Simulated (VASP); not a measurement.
## A VASP 6.6.1 single-point calculation on GeSe

INCAR

```
ISIF = 2
LCHARG = .FALSE.
EDIFF = 1E-8
IBRION = -1
NELECT = 20.02
PREC = Accurate
ENCUT = 520
ISMEAR = -1
NBANDS = 17
NSW = 0
LASPH = .TRUE.
LWAVE = .FALSE.
NELM = 97
SIGMA = 0.02
GGA = PE
LREAL = .FALSE.
```

KPOINTS

```
KPOINTS created by Atomic Simulation Environment
0
Gamma
8 8 8
0 0 0
```

POSCAR

```
Ge Se
 1.0000000000000000
     0.0000000000000000    2.8671083763000000    2.8671083763000000
     2.8671083763000000    0.0000000000000000    2.8671083763000000
     2.8671083763000000    2.8671083763000000    0.0000000000000000
 Ge  Se
   1   1
Cartesian
  0.0000000000000000  0.0000000000000000  0.0000000000000000
  2.8671083763000000  2.8671083763000000  2.8671083763000000
```

The recommended PBE PAW datasets give the neutral cell 20 valence electrons.

Command

```
mpirun -np 1 vasp_std
```

OSZICAR

```
N       E                     dE             d eps       ncg     rms          rms(c)
DAV:   1     0.116435603054E+03    0.11644E+03   -0.99530E+03  1072   0.239E+03
DAV:   2     0.590641448574E+01   -0.11053E+03   -0.10559E+03  1082   0.453E+02
DAV:   3    -0.809036941227E+01   -0.13997E+02   -0.13896E+02  1145   0.101E+02
DAV:   4    -0.845658127241E+01   -0.36621E+00   -0.36601E+00  1170   0.165E+01
DAV:   5    -0.846149381623E+01   -0.49125E-02   -0.49123E-02  1184   0.227E+00    0.285E+00
DAV:   6    -0.833774794783E+01    0.12375E+00   -0.34125E-01  1415   0.352E+00    0.168E+00
DAV:   7    -0.833959775559E+01   -0.18498E-02   -0.50162E-02  1099   0.109E+00    0.865E-01
DAV:   8    -0.834182017461E+01   -0.22224E-02   -0.69251E-03  1290   0.941E-01    0.129E-01
DAV:   9    -0.834162771277E+01    0.19246E-03   -0.11001E-03  1391   0.375E-01    0.419E-02
DAV:  10    -0.834167979303E+01   -0.52080E-04   -0.12138E-04  1221   0.823E-02    0.146E-02
DAV:  11    -0.834168204013E+01   -0.22471E-05   -0.19652E-05  1371   0.612E-02    0.257E-03
DAV:  12    -0.834168223871E+01   -0.19858E-06   -0.17441E-06  1317   0.163E-02    0.131E-03
DAV:  13    -0.834168207224E+01    0.16648E-06   -0.12004E-07  1210   0.476E-03    0.497E-04
DAV:  14    -0.834168202300E+01    0.49236E-07   -0.19493E-08  1066   0.949E-04    0.110E-04
DAV:  15    -0.834168204056E+01   -0.17556E-07   -0.20674E-09   663   0.628E-04    0.833E-05
DAV:  16    -0.834168204677E+01   -0.62137E-08   -0.23683E-10   565   0.235E-04
   1 F= -.83416820E+01 E0= -.83414627E+01  d E =-.438762E-03
```

From OUTCAR

```
k-points           NKPTS =     29   k-points in BZ     NKDIM =     29   number of bands    NBANDS=     17

   NELECT =      20.0200    total number of electrons

   dimension x,y,z NGX =    30 NGY =   30 NGZ =   30
   dimension x,y,z NGXF=    60 NGYF=   60 NGZF=   60

  energy-cutoff  :      520.00
  volume of cell :       47.14
      direct lattice vectors                 reciprocal lattice vectors
     0.000000000  2.867108376  2.867108376    -0.174391734  0.174391734  0.174391734
     2.867108376  0.000000000  2.867108376     0.174391734 -0.174391734  0.174391734
     2.867108376  2.867108376  0.000000000     0.174391734  0.174391734 -0.174391734

 k-points in reciprocal lattice and weights: KPOINTS created by Atomic Simulation Env
   0.00000000  0.00000000  0.00000000       0.002
   0.12500000  0.00000000  0.00000000       0.016
   0.25000000  0.00000000  0.00000000       0.016
   0.37500000  0.00000000  0.00000000       0.016
   0.50000000  0.00000000  0.00000000       0.008
   0.12500000  0.12500000  0.00000000       0.012
   0.25000000  0.12500000  0.00000000       0.047
   0.37500000  0.12500000  0.00000000       0.047
   ...

 E-fermi :   5.2018

 k-point     1 :       0.0000    0.0000    0.0000
  band No.  band energies     occupation
      1     -20.5698      2.00000
      2     -20.5698      2.00000
      3     -20.5684      2.00000
      4     -20.5684      2.00000
      5     -20.5684      2.00000
      6      -9.8493      2.00000
      7      -1.1666      2.00000
      8       2.4318      2.00000
      9       2.4318      2.00000
     10       2.4318      2.00000
     11       8.4581      0.00000
     12       8.4581      0.00000
     13       8.4581      0.00000
     14      10.6828      0.00000
     15      10.6828      0.00000
     16      10.6828      0.00000
     17      12.9313      0.00000

 k-point     2 :       0.1250    0.0000    0.0000
  band No.  band energies     occupation
      1     -20.5700      2.00000
      2     -20.5700      2.00000
      3     -20.5683      2.00000
      4     -20.5680      2.00000
      5     -20.5680      2.00000
      6      -9.7093      2.00000
      7      -1.7609      2.00000
      8       2.4439      2.00000
      9       2.4439      2.00000
     10       2.8008      2.00000
     11       7.7446      0.00000
     12       7.7493      0.00000
     13       7.7493      0.00000
     14      10.6711      0.00000
     15      11.0746      0.00000
     16      11.0746      0.00000
     17      14.0033      0.00000

 k-point     3 :       0.2500    0.0000    0.0000
  band No.  band energies     occupation
      1     -20.5708      2.00000
      2     -20.5708      2.00000
      3     -20.5680      2.00000
      4     -20.5667      2.00000
      5     -20.5667      2.00000
      6      -9.3207      2.00000
      7      -2.9672      2.00000
      8       2.5001      2.00000
      9       2.5001      2.00000
     10       3.4216      2.00000
     11       6.5120      0.00000
     12       6.5676      0.00000
     13       6.5676      0.00000
     14      11.1358      0.00000
     15      12.1697      0.00000
     16      12.1697      0.00000
     17      16.3189      0.00000

 ...

  Total       -0.3515808     -0.3515808     -0.3515808      0.0000000      0.0000000      0.0000000
  in kB      -11.9501500    -11.9501500    -11.9501500      0.0000000      0.0000000      0.0000000
  external PRESSURE =     -11.9501500 kB  Pullay stress =       0.0000000 kB

 POSITION                                       TOTAL-FORCE (eV/Angst)
 -----------------------------------------------------------------------------------
      0.00000      0.00000      0.00000         0.000000      0.000000      0.000000
      2.86711      2.86711      2.86711        -0.000000     -0.000000     -0.000000
 -----------------------------------------------------------------------------------
    total drift:                               -0.000000      0.000000      0.000000

  FREE ENERGIE OF THE ION-ELECTRON SYSTEM (eV)
  ---------------------------------------------------
  free  energy   TOTEN  =        -8.3416820468 eV

  energy  without entropy=       -8.3412432847  energy(sigma->0) =       -8.34146267
```

It converged. Results: pressure -1.2 GPa.

The cell is charged and sits in a uniform background.

On sound settings PBE gives a gap of 0.06 eV on its mesh and a pressure of -1.9 GPa for the intended cell.

The run took about 12 s on one core of a shared host (Intel Xeon 6975P-C) and held 0.18 GiB at most.
